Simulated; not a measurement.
Relaxed sheet of Zr2CCl2 (a trial structure of the M2XT2 fcc type), cell area A = 10.071 Å²:

```xyz
5
Lattice="3.4102 0.0000 0.0000 -1.7051 2.9533 0.0000 0.0000 0.0000 36.3617" Properties=species:S:1:pos:R:3 pbc="T T F"
Zr    0.0000    1.9689   18.1961
Zr    1.7051    0.9844   15.8039
C     0.0000    0.0000   17.0000
Cl    1.7051    0.9844   19.9871
Cl    0.0000    1.9689   14.0129
```

Theory: DFT PBE+D3(BJ), scalar-relativistic, plane waves, PAW. Plane waves to 420 eV, a k mesh through Γ of 12×12×1 on the computed 5-atom cell and Gaussian smearing (0.10 eV); no spin polarisation. The sheet is isolated along c (Coulomb cut-off).

Under biaxial strain, atoms relaxed, stress positive in compression; ΔE is the free energy at this smearing, of which the stress is the derivative:

```
strain (%)  σxx (N/m)  σyy (N/m)  ΔE (meV/cell) thickness (Å)
        -2      4.634      4.634          56.55          6.062
        +2     -4.015     -4.015          51.96          5.894
```

Question: Which in-plane elastic constants follow from the stresses?

Answer: With εxx = εyy = ε the tension along x is (C11 + C12)ε. The central difference gives C11 + C12 = (4.634 − (-4.015))/0.04 = 216.2 N/m and C22 + C12 = 216.2 N/m. The layer modulus for a change of area, (C11 + C22 + 2C12)/4, is 108.1 N/m.

Question: Do the energies agree?

Answer: The second difference [ΔE(−ε) + ΔE(+ε)]/(A·ε²) = (56.55 + 51.96) meV/(10.071 Å² × 0.0004) × 16.02 N/m per eV/Å² = 431.5 N/m should equal C11 + C22 + 2C12 = 432.5 N/m; they differ by 0.2 %, so the two routes agree. The stress in compression and in tension differ in size because of the third-order constants.

Question: The unstrained thickness between the outer atoms is 5.974 Å. How does it respond?

Answer: d ln t/dε = (5.894 − 6.062)/(5.974 × 0.04) = -0.70: the sheet thins as it is stretched, as its bonds turn towards the plane.

Wall times with 5 atoms in the input, where recorded: PBE+D3(BJ) cell relaxation, 35 s; PBE+D3(BJ) relaxation (5 runs), 29 to 45 s each. They ran on one thread (processor not recorded). The times give a sense of scale, and aren't a controlled comparison. The program was a development build.
